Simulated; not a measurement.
**VO₂: Quadrupolar parameters**

The cell is a structure deposited in the COD, ions relaxed with PBE at fixed cell.

```cif
data_VO2
_symmetry_space_group_name_H-M 'Pnma'
_symmetry_Int_Tables_number 62
_cell_length_a 9.3900
_cell_length_b 2.9300
_cell_length_c 4.8900
_cell_angle_alpha 90.000
_cell_angle_beta 90.000
_cell_angle_gamma 90.000
loop_
_atom_site_label
_atom_site_type_symbol
_atom_site_symmetry_multiplicity
_atom_site_Wyckoff_symbol
_atom_site_fract_x
_atom_site_fract_y
_atom_site_fract_z
V V 4 c 0.1391 0.2500 0.0768
O5 O 4 c 0.7703 0.2500 0.1440
O9 O 4 c 0.9690 0.2500 0.7987
```

One atom of each set is listed.

The numbers come from a DFT calculation (PBEsol, plane waves and PAW, scalar-relativistic, collinear spin, 420 eV cutoff, Γ-centred 4×12×8 k-points, Fermi–Dirac smearing 0.05 eV). Start moments as typed (μB): 1 on each V, none on the rest.

C_Q = eQV_zz/h, which is 24.18 MHz for Q = 1 b and V_zz = 10²¹ V/m²; η = (V_xx − V_yy)/V_zz.

⁵¹V: I = 7/2, Q = -52.00 mb; O-17: I = 5/2, Q = -25.58 mb. Quadrupole moments are those of Pyykkö's year-2017 table.

```csv
site,atoms,first shell,"V_xx, V_yy, V_zz (10²¹ V/m²)",η,C_Q (MHz)
V,4,6 O at 1.84–2.10 Å,"-1.11, -1.32, 2.43",0.08,-3.06
O5,4,3 V at 1.84–2.01 Å,"1.00, 1.22, -2.22",0.10,1.37
O9,4,3 V at 1.88–2.10 Å,"0.11, 1.00, -1.11",0.80,0.686
```

At O5 V_zz stands upright on the plane through its three neighbours (within 6°).

At this cell the PBEsol pressure is -10 GPa (principal stresses up to 15 GPa in size), so with PBEsol the cell would shrink if it were relaxed. The largest force is 0.3 eV/Å, so the atoms aren't at the calculated equilibrium and relaxing them would move these values. With no gap above 0.1 eV, as in a metal, the gradients converge slowly in k; expect changes of a tenth or more on a denser mesh. Semilocal functionals can leave a metal where correlation in the d or f shell opens a gap in the real compound, and that would change the values at and beside V. All moments are parallel here, as the start or the cell imposes; many such compounds order antiparallel, where fields and spin densities carried over to other atoms largely cancel. The magnetic order is the one that the run reached from its start moments, not necessarily the measured one.

Hardware: 4 threads of Arm Neoverse V1 (aarch64; 8 cores open to the job, memory cap 8.0 GiB, no GPU), a shared host with a load of 0.3 a core. Wall time 57 s, CPU time 3.7 min, peak memory 1.5 GiB.
